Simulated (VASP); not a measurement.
K2PtBr6: electric field gradients with RPBE

The system is K2PtBr6.

```
K Pt Br
1.0
     0.00000    5.17500    5.17500
     5.17500    0.00000    5.17500
     5.17500    5.17500    0.00000
K Pt Br
2 1 6
Direct
  0.25000 0.25000 0.25000
  0.75000 0.75000 0.75000
  0.00000 0.00000 0.00000
  0.75905 0.24095 0.24095
  0.24095 0.75905 0.24095
  0.24095 0.75905 0.75905
  0.75905 0.24095 0.75905
  0.24095 0.24095 0.75905
  0.75905 0.75905 0.24095
```

The cell comes from a database or a generator and needn't be the stable form of this composition.

* Program: VASP 6.6.1
* Task: electric field gradients
* Functional: RPBE
* Potentials or basis: VASP PAW PBE potentials, release 64 (K_sv, Pt, Br)
* Cutoff: 520 eV
* k mesh: 5 × 5 × 5
* Occupations: fermi-dirac, width 0.02 eV
* Spin: no spin polarisation
* Dipole correction: no
* Further INCAR settings: ALGO = Fast; EDIFF = 1e-08; NBANDS = 45

| Property | Result |
| --- | --- |
| Pressure | 2.6 GPa |
| Largest force | 0.073 eV/Å |
| Band gap on the k mesh | 1.21 eV, indirect (least direct gap 1.23 eV) |

Forces in eV/Å, atoms in the order of the input:
```
K    0.000  0.000  0.000
K    0.000  0.000  0.000
Pt   0.000  0.000  0.000
Br   0.073  0.000  0.000
Br   0.000  0.073  0.000
Br  -0.073  0.000  0.000
Br   0.000 -0.073  0.000
Br   0.000  0.000  0.073
Br   0.000  0.000 -0.073
```

Levels at points of the mesh, in eV from the valence-band top:
| k point | band 33 | band 34 | band 35 | band 36 | band 37 | band 38 |
| --- | --- | --- | --- | --- | --- | --- |
| (0.00, 0.00, 0.00) | 0.00 | 0.00 | 0.00 | 2.30 | 2.30 | 4.56 |

Electric field gradients, principal values (V/Å²):
```
atom       Vxx       Vyy      Vzz
 1 K     0.000     0.000    0.001
 2 K     0.000     0.000    0.001
3 Pt    -0.001     0.001    0.001
4 Br  -275.129  -275.130  550.259
5 Br  -275.129  -275.130  550.259
6 Br  -275.129  -275.130  550.259
7 Br  -275.129  -275.130  550.259
8 Br  -275.129  -275.130  550.259
9 Br  -275.129  -275.130  550.259
```

It took 5.8 min on 1 thread of Intel(R) Xeon(R) Platinum 8488C (Sapphire Rapids), on a shared host, peak memory 0.45 GiB.

Caveat: the PAW data sets were made with another functional, which shifts forces and pressure a little; spin-orbit coupling is left out, which moves the levels of the heavy elements; an odd mesh through Γ misses points on the zone boundary, where band edges often lie.
